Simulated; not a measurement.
Method: DFT PBE, scalar-relativistic, plane waves, PAW. All cells share a 420 eV cutoff and Γ-centred k meshes spaced at most about 0.3 Å⁻¹ (about 0.25 or finer for metals, 2π included). No spin polarisation.

All energies are static (0 K, no zero-point motion).

Question: Order these relaxed structures of Lu₃Pt₂ by energy, lowest first, with the energy over the lowest of them.
A.

```
CELL_PARAMETERS angstrom
7.41292 0.00000 0.00000
-3.70646 6.41977 0.00000
0.00000 0.00000 3.65656
ATOMIC_POSITIONS crystal
Lu 0.50000 0.00000 0.00000
Lu 0.00000 0.50000 0.00000
Lu 0.50000 0.50000 0.00000
Pt 0.33333 0.66667 0.50000
Pt 0.66667 0.33333 0.50000
```

B.

```
CELL_PARAMETERS angstrom
4.78492 0.00000 0.00000
-2.39246 4.14386 0.00000
0.00000 0.00000 5.91136
ATOMIC_POSITIONS crystal
Lu 0.00000 0.00000 0.00000
Lu 0.33333 0.66667 0.66402
Lu 0.66667 0.33333 0.33598
Pt 0.33333 0.66667 0.17582
Pt 0.66667 0.33333 0.82418
```

C.

```
CELL_PARAMETERS angstrom
4.70397 2.71584 1.75115
-4.70397 2.71584 1.75115
0.00000 -5.43167 1.75115
ATOMIC_POSITIONS crystal
Lu 0.00000 0.50000 0.00000
Lu 0.00000 0.00000 0.50000
Lu 0.50000 0.00000 0.00000
Pt 0.74389 0.74389 0.74389
Pt 0.25611 0.25611 0.25611
```

Answer: B (0 meV/atom), A (465 meV/atom), C (880 meV/atom). Forms: B P-3m1; A P6/mmm; C R-3m. Counting all near atoms (those within 1.25 times the shortest distance at each site; a plus sign parts nearer from farther groups; a slash parts the counts of unlike sites): B has Lu 5+6/6+6, Pt 8+3; A has Lu 4, Pt 6; C has Lu 2+4, Pt 5. All come from invented guesses.

These runs have no spin–orbit coupling, which can matter for Pt. Cells relaxed within their symmetry can be saddle points. Some types were kept out of the candidates beforehand, so the set may lack a known form.
